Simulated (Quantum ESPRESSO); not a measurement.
Crystal: CuF2.

```
Cu F
1.0
     2.59395   -1.59014    0.00000
     2.59395    1.59014    0.00000
    -0.00255    0.00000    3.65801
Cu F
1 2
Direct
  0.00000 0.00000 0.00000
  0.68790 0.68790 0.28890
  0.31210 0.31210 0.71110
```

The cell comes from a database or a generator and needn't be the stable form of this composition.

Base run:

- Program: Quantum ESPRESSO 7.5
- Functional: PBEsol
- Potentials or basis: unnamed-code NC SR PBE
- Cutoff: 1320 eV
- Density cutoff: 5279 eV
- k mesh: 7 × 7 × 5
- Occupations: gaussian, width 0.05 eV
- Spin: collinear spin, ferromagnetic start
- Starting moments: [1.0, 0.0, 0.0] μB
- Hubbard terms: Cu d U = 3 eV

Its results: band gap on the k mesh 0.69 eV, indirect (least direct gap 1.10 eV); pressure 2.7 GPa; net moment 1.00 μB per cell; site moments Cu +0.73; F +0.13 μB; largest force 1.704 eV/Å.

Task: After a change of settings the same cell gave: band gap on the k mesh 0.92 eV, indirect (least direct gap 1.28 eV); pressure 14.2 GPa; net moment 1.00 μB per cell; site moments Cu +0.74; F +0.12 μB; largest force 1.573 eV/Å. Which change was it?
A. functional from PBEsol to revPBE
B. functional from PBEsol to PBE
C. functional from PBEsol to PW91
D. functional from PBEsol to LDA

Result: A.

revPBE binds less tightly than PBEsol, so the same cell stands under more pressure.

Caveats: the potentials were made for another functional, which shifts forces and pressure; an odd mesh through Γ misses points on the zone boundary, where band edges often lie; a cell with one magnetic atom can't hold antiferromagnetic order, which such compounds often take.

Wall times with 3 atoms in the input: PBE+U single point, 2.8 min; PBEsol+U single point, 2.8 min; revPBE+U single point, 2.8 min; RPBE+U single point, 2.8 min; LDA+U single point, 2.8 min; PW91+U single point, 3.1 min. They ran on 2 MPI ranks of Arm Neoverse N1. Each time covers all that its run computed. The hosts were shared with other jobs.
